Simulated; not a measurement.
Computed with DFT PBE, scalar-relativistic, plane waves, PAW, and for the lanthanide a 4f-in-core norm-conserving potential. All cells share a 690 eV cutoff and Γ-centred k meshes spaced at most about 0.3 Å⁻¹ (about 0.25 or finer for metals, 2π included). No spin polarisation in the final relaxations.

Each of these unrelaxed guesses is relaxed in cell and atoms within its symmetry. A guess keeps its type if space group and coordination stay and the shape of the cell changes little (axis ratios within about 15 %, angles within 6°); the volume may change.

1. Sm3H2

```
Sm H
1.0
     4.62010    0.00000    0.00000
     0.00000    4.62010    0.00000
     0.00000    0.00000    4.62010
Sm H
3 2
Direct
  0.50000 0.00000 0.00000
  0.00000 0.50000 0.00000
  0.00000 0.00000 0.50000
  0.50000 0.50000 0.50000
  0.00000 0.00000 0.00000
```

2. HoSi2O

```
Ho Si O
1.0
     2.45965   -4.43898    0.00000
     2.45965    4.43898    0.00000
     0.00000    0.00000    3.19441
Ho Si O
1 2 1
Direct
  0.50000 0.50000 0.00000
  0.67184 0.32816 0.50000
  0.32816 0.67184 0.50000
  0.00000 0.00000 0.00000
```

Question: Which keep their type?

Answer: Guess 1 keeps its type. Symmetry leaves only the cell edge free in guess 1, so these can't change.

```csv
guess,kept,start group,end group,V start (Å³/atom),V end,"b/a and c/a, end over start",nearest neighbours start,nearest neighbours end
1,yes,Pm-3m,Pm-3m,19.7,22.5,"1.00, 1.00","H 6/12, Sm 2","H 6/12, Sm 2"
2,no,Cmmm,Cmmm,17.4,21.8,"1.75, 1.25","Ho 6, O 2, Si 2","Ho 2, O 2, Si 2"
```

Neighbours count within 15 % of an atom's shortest distance; end groups are read at 0.02 Å (0.05 Å in metals).

In HoSi2O Cmmm an odd number of valence electrons (the lanthanide is held trivalent, its 4f shell in the core) allows no gap without spin; another valence of the lanthanide, a larger cell or a magnetic state could open one. A magnetic state wasn't ruled out in cells without spin, among them HoSi2O Cmmm. Cells relaxed within their symmetry can be saddle points.

The lanthanide is trivalent by construction, without f bands, f moments or other valences.

In counts of neighbours, a slash parts the counts of unlike sites.

Cost: of two of the runs behind this (PBE cell relaxation; inputs of 4 to 5 atoms), the shorter took 33 s of wall time and the longer 6.1 min, on one thread of Arm Neoverse V1 or Arm Neoverse V2. Launch command: `dft run input.yaml --threads 1 --pin off --max-ram 2560MiB --backend cpu --events-out ev --progress --plain --runs-dir out`. The hosts were shared, so the times are rough. The program was a development build.
